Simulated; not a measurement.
The cell is CdBr2 (CdCl2 type); cell and atoms were relaxed with r2SCAN+rVV10. The symmetry is R-3m (No. 166, trigonal); a = 3.982 Å, c = 18.851 Å in the conventional setting, 28.76 Å³ an atom. Cd is surrounded by 6 Br at 2.78 Å; Br is surrounded by 3 Cd at 2.78 Å.

```cif
data_structure
_symmetry_space_group_name_H-M 'P 1'
_symmetry_Int_Tables_number 1
_cell_length_a 6.6910
_cell_length_b 6.6910
_cell_length_c 6.6910
_cell_angle_alpha 34.619
_cell_angle_beta 34.619
_cell_angle_gamma 34.619
_cell_volume 86.27
loop_
_atom_site_label
_atom_site_type_symbol
_atom_site_fract_x
_atom_site_fract_y
_atom_site_fract_z
_atom_site_occupancy
Cd1 Cd 0.00000 0.00000 0.00000 1
Br1 Br 0.25027 0.25027 0.25027 1
Br2 Br 0.74973 0.74973 0.74973 1
```

The questions ask for values computed with an electronic-structure code on this geometry. The values are computed, non-magnetic, and not measurements.

Given (8×8×8 mesh): r2SCAN gives an indirect gap of 3.44 eV, from Γ–S₀ (0.51 of the way from Γ) to Γ; the least direct gap is 3.63 eV at Γ.

**Question.** What does LDA give for the gap (8×8×8 mesh)?

**Answer.** LDA gives an indirect gap of 2.49 eV, from Γ–S₀ (0.51 of the way from Γ) to Γ; the least direct gap is 2.67 eV at Γ. The gap differs by -0.95 eV from r2SCAN's.

**Question.** How does the gap change from r2SCAN to PBE (8×8×8)?

**Answer.** With PBE the valence top lies at Γ–S₀ (0.50 of the way from Γ) and the conduction bottom at Γ, 2.81 eV higher; the smallest vertical gap, at Γ, is 2.99 eV. The gap differs by -0.63 eV from r2SCAN's.

**Question.** What does PBE+SOC give for the gap (8×8×8 mesh)?

**Answer.** With PBE+SOC the valence top lies at T and the conduction bottom at Γ, 2.71 eV higher; the smallest vertical gap, at Γ, is 2.84 eV. Spin-orbit coupling itself accounts for -0.10 eV. The gap differs by -0.73 eV from r2SCAN's.

**Question.** How does the gap change from r2SCAN to DDH-PBE0 (6×6×6)?

**Answer.** The DDH-PBE0 gap is indirect, 4.63 eV (Γ–S₀ (0.51 of the way from Γ) to Γ), below the direct gap of 4.82 eV at Γ. The share of exact exchange is 0.241. The gap differs by +1.19 eV from r2SCAN's.

Only the levels marked +SOC include spin-orbit coupling.

Where an edge lies off the special points, it is a point of the mesh or the k point where a search put PBE's edge or least direct gap, reused for the other functionals, whose own edges may lie a little apart; PBE's own value is read along its path and can be a few hundredths of an eV high.

Time and hardware: 8 timed runs behind this (inputs of 3 atoms) took 8.8 s to 10 min of wall time each (median 54 s), on 2 threads of Intel Xeon at 2.5 GHz (Skylake/Cascade Lake). For example: LDA single point, 8.8 s; PBE band structure, 12 s; r2SCAN single point, 21 s; r2SCAN+rVV10 relaxation, 96 s. Launch command: `dft run input.yaml --threads 2 --pin off --max-ram 2211MiB --backend cpu --events-out ev --progress --plain --runs-dir out`. Each time covers all that its run computed. The hosts were shared with other jobs. The program was a development build.
